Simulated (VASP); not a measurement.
**From VASP inputs to the unnamed code: BeSe (strained h-MgO (five-fold))**

INCAR

```
NBANDS = 16
LREAL = .FALSE.
SIGMA = 0.02
PREC = Accurate
ENCUT = 520
LCHARG = .FALSE.
NSW = 0
NELM = 120
ISMEAR = -1
LWAVE = .FALSE.
EDIFF = 1E-7
ISIF = 2
GGA = PE
IBRION = -1
LASPH = .TRUE.
```

KPOINTS

```
KPOINTS created by Atomic Simulation Environment
0
Gamma
12 12 4
0 0 0
```

KPOINTS_OPT

```
special points
9
Reciprocal
0.0000000000 0.0000000000 0.0000000000 1
0.5000000000 0.0000000000 0.0000000000 1
0.3333333333 0.3333333333 0.0000000000 1
0.0000000000 0.0000000000 0.5000000000 1
0.5000000000 0.0000000000 0.5000000000 1
0.3333333333 0.3333333333 0.5000000000 1
0.0000000000 -0.5000000000 0.2500000000 1
0.2291670000 0.2343750000 0.0000000000 1
0.0000000000 -0.5000000000 0.3125000000 1
```

POSCAR

```
Be Se
 1.0000000000000000
     3.6677634827051460    0.0000000000288676    0.0000000000000000
    -1.8338817413775730    3.1763763510811094    0.0000000000000000
     0.0000000000000000    0.0000000000000000    7.4757045007000000
 Be  Se
   2   2
Cartesian
 -0.0000000000166667  2.1175842340636959  1.8689261251750000
  1.8338817413442399  1.0587921170462815  5.6067783755249998
  1.8338817413442399  1.0587921170462815  1.8689261251750000
 -0.0000000000166667  2.1175842340636959  5.6067783755249998
```

VASP ran with the recommended PBE PAW datasets (16 valence electrons in the cell).

Question: Translate these files to an unnamed-code input.

Answer: 

```yaml
crystal:
  lattice:
    - [3.6677634827, 0.0, 0.0]
    - [-1.8338817414, 3.1763763511, 0.0]
    - [0.0, 0.0, 7.4757045007]
  atoms:
    - { symbol: Be, position: [0.3333333333, 0.6666666667, 0.25] }
    - { symbol: Be, position: [0.6666666667, 0.3333333333, 0.75] }
    - { symbol: Se, position: [0.6666666667, 0.3333333333, 0.25] }
    - { symbol: Se, position: [0.3333333333, 0.6666666667, 0.75] }
kpoints:
  mp_grid: { grid: [12, 12, 4] }
  band_path:
    path:
      - [0.0, 0.0, 0.0]
      - [0.5, 0.0, 0.0]
      - [0.3333333333, 0.3333333333, 0.0]
      - [0.0, 0.0, 0.5]
      - [0.5, 0.0, 0.5]
      - [0.3333333333, 0.3333333333, 0.5]
      - [0.0, -0.5, 0.25]
      - [0.229167, 0.234375, 0.0]
      - [0.0, -0.5, 0.3125]
    npoints: 1
hamiltonian:
  xc: pbe
scf:
  occupations: { method: fermi_dirac, width: 0.02 }
  n_extra_bands: 5
output:
  forces: true
  stress: true
  eigenvalues: true
```

Other inputs would serve too.

```tsv
	VASP	unnamed code
gap between bands v and c	3.38 eV	3.38 eV
least direct gap	3.61 eV	3.61 eV
pressure	0.8 GPa	0.6 GPa
```

Each program uses its own PAW datasets. VASP's cell holds 16 valence electrons and the unnamed code's 36. The unnamed code's stress includes a Pulay correction; VASP's doesn't.

The PBE single point behind this (4 atoms in its input) needed 70 s (wall time) on one MPI rank of Intel Xeon Platinum 8488C. Launch command: `mpirun -np 1 vasp_std`. The host was shared with other jobs, which can slow a run.
